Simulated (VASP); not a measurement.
# Settings for Pb: equation of state

Pb, Fm-3m (no. 225), 1 atom in the cell. OptB86b-vdW; PAW potentials Pb_d (PBE set). VASP 6.6.1.

Wanted: equilibrium volume within 0.2 %; bulk modulus within 1 %.

What the run is for: equation of state.

Caution: the series after EDIFF ran at its loose choice, so their scatter is partly unfinished convergence.

The series start from Plane-wave cutoff (eV): 310; Smearing width (eV): 0.1; k-point mesh: 13 × 13 × 13; Volumes: 5 from 0.92 to 1.08; Electronic threshold (eV): 1e-6; Aspherical gradient terms in the spheres (LASPH): yes; Start of each volume: each volume from scratch. Each series keeps the choices made before it, and each single choice may use up half of a tolerance. Times cover all steps of a run.

## Plane-wave cutoff (eV)

| Plane-wave cutoff (eV) | Equilibrium volume (Å³/atom) | Bulk modulus (GPa) |
|---|---|---|
| 190 | 30.52 | 55.03 |
| 240 | 30.81 | 44.25 |
| 280 | 30.79 | 43.9 |
| 310 | 30.79 | 44.23 |
| 360 | 30.8 | 43.92 |
| 420 | 30.8 | 43.86 |
| 500 | 30.8 | 43.8 |
| 620 (reference) | 30.8 | 43.81 |

Chosen: 360, the loosest value from which every tighter one stays within half of the tolerance.

## Smearing width (eV)

| Smearing width (eV) | Equilibrium volume (Å³/atom) | Bulk modulus (GPa) |
|---|---|---|
| 0.4 | 30.84 | 43.69 |
| 0.3 | 30.84 | 43.37 |
| 0.2 | 30.85 | 43.09 |
| 0.15 | 30.83 | 43.42 |
| 0.1 | 30.8 | 43.92 |
| 0.05 (reference) | 30.78 | 43.98 |

Chosen: 0.1.

These runs use the 13 × 13 × 13 mesh, and narrower widths need denser meshes.

## k-point mesh

| k-point mesh | Equilibrium volume (Å³/atom) | Bulk modulus (GPa) |
|---|---|---|
| 4 × 4 × 4 | 30.44 | 46.51 |
| 5 × 5 × 5 | 30.49 | 47.72 |
| 7 × 7 × 7 | 31.13 | 43.34 |
| 8 × 8 × 8 | 30.92 | 46.23 |
| 10 × 10 × 10 | 30.65 | 42.28 |
| 13 × 13 × 13 | 30.8 | 43.92 |
| 15 × 15 × 15 | 30.84 | 42.59 |
| 18 × 18 × 18 (reference) | 30.82 | 42.79 |

Chosen: 15 × 15 × 15.

## Volumes

| Volumes | Equilibrium volume (Å³/atom) | Bulk modulus (GPa) |
|---|---|---|
| 5 from 0.88 to 1.12 | 30.82 | 43.83 |
| 5 from 0.92 to 1.08 | 30.84 | 42.59 |
| 7 from 0.91 to 1.09 (reference) | 30.83 | 42.77 |

Chosen: 5 from 0.92 to 1.08.

## Electronic threshold (eV)

| Electronic threshold (eV) | Equilibrium volume (Å³/atom) | Bulk modulus (GPa) |
|---|---|---|
| 0.001 | 30.84 | 42.6 |
| 0.0001 | 30.84 | 42.6 |
| 1e-5 | 30.84 | 42.59 |
| 1e-6 | 30.84 | 42.59 |
| 1e-7 (reference) | 30.84 | 42.59 |

Chosen: 0.001.

## Aspherical gradient terms in the spheres (LASPH)

| Aspherical gradient terms in the spheres (LASPH) | Equilibrium volume (Å³/atom) | Bulk modulus (GPa) |
|---|---|---|
| yes | 30.84 | 42.6 |
| no | 30.84 | 42.6 |

Chosen: yes.

## Start of each volume

| Start of each volume | Equilibrium volume (Å³/atom) | Bulk modulus (GPa) |
|---|---|---|
| each volume from scratch | 30.84 | 42.6 |
| orbitals of the volume before (WAVECAR) | 30.84 | 42.65 |

Chosen: each volume from scratch.

## All choices together

| Input | Equilibrium volume (Å³/atom) | Bulk modulus (GPa) |
|---|---|---|
| the program's defaults (naive) | 30.45 | 42.92 |
| chosen settings | 30.84 | 42.6 |
| reference settings throughout | 30.83 | 42.78 |

The tolerance is met.

## The input

INCAR:
```
SYSTEM = Pb
GGA = MK
LUSE_VDW = .True.
AGGAC = 0.0
PARAM1 = 0.1234
PARAM2 = 1.0
ISMEAR = 1
SIGMA = 0.1
LWAVE = .False.
LCHARG = .False.
ISIF = 2
NSW = 0
PREC = Accurate
LASPH = .True.
LREAL = .False.
ALGO = Normal
EDIFF = 0.001
NELM = 120
GGA_COMPAT = .False.
ENCUT = 360
```

KPOINTS:
```
Automatic mesh
0
Gamma
  15 15 15
  0 0 0
```

POSCAR.step1:
```
Pb
1.0
    0.0000000000      2.4071767967      2.4071767967
    2.4071767967      0.0000000000      2.4071767967
    2.4071767967      2.4071767967      0.0000000000
Pb
1
Direct
    0.0000000000      0.0000000000      0.0000000000
```

POSCAR.step2:
```
Pb
1.0
    0.0000000000      2.4415696833      2.4415696833
    2.4415696833      0.0000000000      2.4415696833
    2.4415696833      2.4415696833      0.0000000000
Pb
1
Direct
    0.0000000000      0.0000000000      0.0000000000
```

POSCAR.step3:
```
Pb
1.0
    0.0000000000      2.4750200000      2.4750200000
    2.4750200000      0.0000000000      2.4750200000
    2.4750200000      2.4750200000      0.0000000000
Pb
1
Direct
    0.0000000000      0.0000000000      0.0000000000
```

POSCAR.step4:
```
Pb
1.0
    0.0000000000      2.5075897876      2.5075897876
    2.5075897876      0.0000000000      2.5075897876
    2.5075897876      2.5075897876      0.0000000000
Pb
1
Direct
    0.0000000000      0.0000000000      0.0000000000
```

POSCAR.step5:
```
Pb
1.0
    0.0000000000      2.5393348005      2.5393348005
    2.5393348005      0.0000000000      2.5393348005
    2.5393348005      2.5393348005      0.0000000000
Pb
1
Direct
    0.0000000000      0.0000000000      0.0000000000
```

Commands (each step's output is kept before the next begins):
```
cat potpaw_PBE.64/Pb_d/POTCAR > POTCAR
cp POSCAR.step1 POSCAR
mpirun -np 1 vasp_std > vasp.out
cp POSCAR.step2 POSCAR
mpirun -np 1 vasp_std > vasp.out
cp POSCAR.step3 POSCAR
mpirun -np 1 vasp_std > vasp.out
cp POSCAR.step4 POSCAR
mpirun -np 1 vasp_std > vasp.out
cp POSCAR.step5 POSCAR
mpirun -np 1 vasp_std > vasp.out
```

The chosen input took VASP 6.6.1 79 s on 1 core (Intel Xeon Platinum 8375C @ 2.90GHz (Ice Lake)), a shared host.

## An input that fails: cutoff far too low, on coarse grids (PREC = Low)

The electronic steps end as usual, but the curve of energy over volume can't be fitted.

Changes against the starting input:
```
(all steps)
- PREC = Accurate
- NELM = 120
- ENCUT = 310
+ PREC = Low
+ NELM = 99
+ ENCUT = 140
```
